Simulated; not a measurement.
A crystal relaxed with r2SCAN has space group P-43m (No. 215) and a = 6.546 Å.

```json
{"atom": "Xx", "site": "1a", "x": "0.0000", "y": "0.0000", "z": "0.0000"}
{"atom": "Te", "site": "4e", "x": "0.2472", "y": "0.2472", "z": "0.2472"}
{"atom": "Hg", "site": "3c", "x": "0.5000", "y": "0.5000", "z": "0.0000"}
```

With r2SCAN the gap is 0.35 eV and direct, at Γ. HSE06 gives a direct gap of 0.74 eV at Γ. PBE gives a gap of zero: filled and empty bands touch at Γ. Meshes: r2SCAN 4×4×4, HSE06 2×2×2, PBE 4×4×4.

Problem. Which element is Xx?
A. Zn
B. Ba
C. Be
D. Mg

Solution. D. Xx is Mg: an ordered 8-atom cell of MgHg3Te4 on the zincblende lattice (P-43m). Around Mg lie 4 Te at 2.80 Å; around Te lie 1 Mg at 2.80 Å and 3 Hg at 2.85 Å; around Hg lie 4 Te at 2.85 Å.

No spin polarisation and no zero-point or thermal motion; the cell was built from a prototype and may be hypothetical.

Spin-orbit coupling is left out; in compounds of Pb, Bi, Tl or Hg it can lower a gap by up to about 1 eV, split its edges or invert the bands.

The meshes of the hybrids are coarse, so their gaps aren't converged to the digits shown.

Time and hardware: 5 timed runs behind this (inputs of 8 atoms) took 16 to 58 s of wall time each (median 27 s), on 2 threads of AMD EPYC 7R13 (Zen 3), plus one NVIDIA H100 GPU for one of the runs. The hosts were shared, and the program was a development build.
